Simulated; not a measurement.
Computed with DFT PBE, scalar-relativistic, plane waves, PAW. Settings: cutoff 420 eV, Γ-centred meshes spaced at most about 0.3 Å⁻¹, and about 0.25 Å⁻¹ or finer for metals (2π included), Gaussian smearing. No spin polarisation.

Temperature and zero-point effects are left out.

Question: Order these relaxed structures of LuSi2Ge3 by energy, lowest first, with the energy over the lowest of them.
A.

Space group P6/mmm (No. 191). a = 5.445 Å, b = 5.445 Å, c = 4.604 Å, α = 90.00°, β = 90.00°, γ = 120.00°
```json
{"atom": "Lu", "site": "1a", "symmetry": "6/mmm", "x": "0.0000", "y": "0.0000", "z": "0.0000"}
{"atom": "Si", "site": "2c", "symmetry": "-6m2", "x": "0.6667", "y": "0.3333", "z": "0.0000"}
{"atom": "Ge", "site": "3g", "symmetry": "mmm", "x": "0.5000", "y": "0.0000", "z": "0.5000"}
```

B.

Space group P6/mmm (No. 191). a = 5.612 Å, b = 5.612 Å, c = 7.510 Å, α = 90.00°, β = 90.00°, γ = 120.00°
```csv
atom,site,symmetry,x,y,z
Lu,1a,6/mmm,0.0000,0.0000,0.0000
Si,2e,6mm,0.0000,0.0000,0.6457
Ge,3f,mmm,0.5000,0.0000,0.0000
```

Answer: A (0 meV/atom), B (403 meV/atom). B holds Si–Si pairs (shortest 2.19 Å); in A the shortest Si–Si distance is 3.14 Å. Both come from invented guesses. The lowest form computed isn't among them: it has space group R32 (No. 155), 20.9 Å³/atom and lies 103 meV/atom below the best shown. Even the lowest of the cells shown lies +0.22 eV/atom against the elements.

Cells relaxed within their symmetry can be saddle points. Some structure types and database cells were kept out of the candidates from the start, so a known form may be missing.
